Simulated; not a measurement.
A free-standing GaSe-type monolayer of BSe, relaxed with r2SCAN, was run under altered settings. All numbers are computed, without spin polarisation but where a row says otherwise.

```yaml
crystal:
  lattice:
    - [3.24309, 0.00000, 0.00000]
    - [-1.62154, 2.80859, 0.00000]
    - [0.00000, 0.00000, 30.51009]
  atoms:
    - { symbol: B, position: [0.33333, 0.66667, 0.38857] }
    - { symbol: B, position: [0.33333, 0.66667, 0.33250] }
    - { symbol: Se, position: [0.66667, 0.33333, 0.41924] }
    - { symbol: Se, position: [0.66667, 0.33333, 0.30183] }
```
Two periodic directions, a and b.

The base run's other keys:
```yaml
crystal:
  periodic: [true, true, false]
kpoints:
  mp_grid: { grid: [6, 6, 1] }
hamiltonian:
  xc: pbesol
scf:
  occupations: { method: fixed }
  n_extra_bands: 5
```

It takes 6 iterations with 5549 plane waves at 420 eV and 7 k points, and leaves a mean stress of -1.35 N/m. The gap over this mesh is 2.566 eV. It ran on 4 threads of Arm Neoverse N1, with other jobs on the host.

Outcomes, with energy and stress as changes against the base:
```csv
setting,outcome,ΔF (meV/atom),Δ mean stress (N/m),gap on the mesh (eV),iterations,wall time
"kpoints.mp_grid.grid: [5, 5, 1]",converged,+12.2,+0.23,2.572,6,2 s
basis.ecutrho_ratio: 8,converged,0.0,0.00,2.566,6,2.8 s
"kpoints.mp_grid.grid: [2, 2, 1]",converged,+752,+8.06,2.514,7,1.2 s
scf.n_extra_bands: 24,converged,0.0,0.00,2.566,6,3.5 s
scf.occupations: cold 0.001,converged,0.0,0.00,2.566,7,2.4 s
scf.n_extra_bands: 0,converged,0.0,0.00,2.566,7,2 s
scf.occupations: cold 0.2,converged,0.0,0.00,2.566,7,2.4 s
"kpoints.mp_grid.grid: [4, 4, 1]",converged,+52,+0.99,2.559,7,1.8 s
basis.ecutwfc: 250,"converged, warned",+267,+0.35,2.577,8,1.6 s
hamiltonian.xc: lda,converged,–,-1.82,2.583,6,2.2 s
scf.mixing.preconditioner: resta,converged,0.0,0.00,2.566,6,2.2 s
basis.ecutwfc: 160,"converged, warned",+5954,-1.66,2.695,8,1.1 s
```
A dash marks a value that wasn't obtained or can't be compared. Stress is positive in compression. The base took 2.2 s.

- kpoints.mp_grid.grid: [2, 2, 1]. The free energy moves by +752 meV an atom, the mean stress by +8.06 N/m and the gap on the mesh by -0.051 eV (to 2.514). The mesh is too coarse.
- kpoints.mp_grid.grid: [4, 4, 1]. The free energy moves by +52 meV an atom, the mean stress by +0.99 N/m and the gap on the mesh by -0.007 eV (to 2.559). The mesh is too coarse.
- basis.ecutwfc: 250. 2461 plane waves in place of 5549. The free energy moves by +267 meV an atom, the mean stress by +0.35 N/m and the gap on the mesh by +0.011 eV (to 2.577). The basis is too small: these are errors of the cutoff. Warned: cutoff below recommended.
- basis.ecutwfc: 160. 1293 plane waves in place of 5549. The free energy moves by +5954 meV an atom, the mean stress by -1.66 N/m and the gap on the mesh by +0.130 eV (to 2.695). The basis is too small: these are errors of the cutoff. Warned: cutoff below recommended, slab electrons at coulomb cutoff.

Within 1 meV an atom, 0.1 N/m and 0.005 eV of the base stay: basis.ecutrho_ratio: 8; scf.n_extra_bands: 24; scf.occupations: cold 0.001; scf.n_extra_bands: 0; scf.occupations: cold 0.2; scf.mixing.preconditioner: resta.

The runs are scalar-relativistic, without spin-orbit coupling.
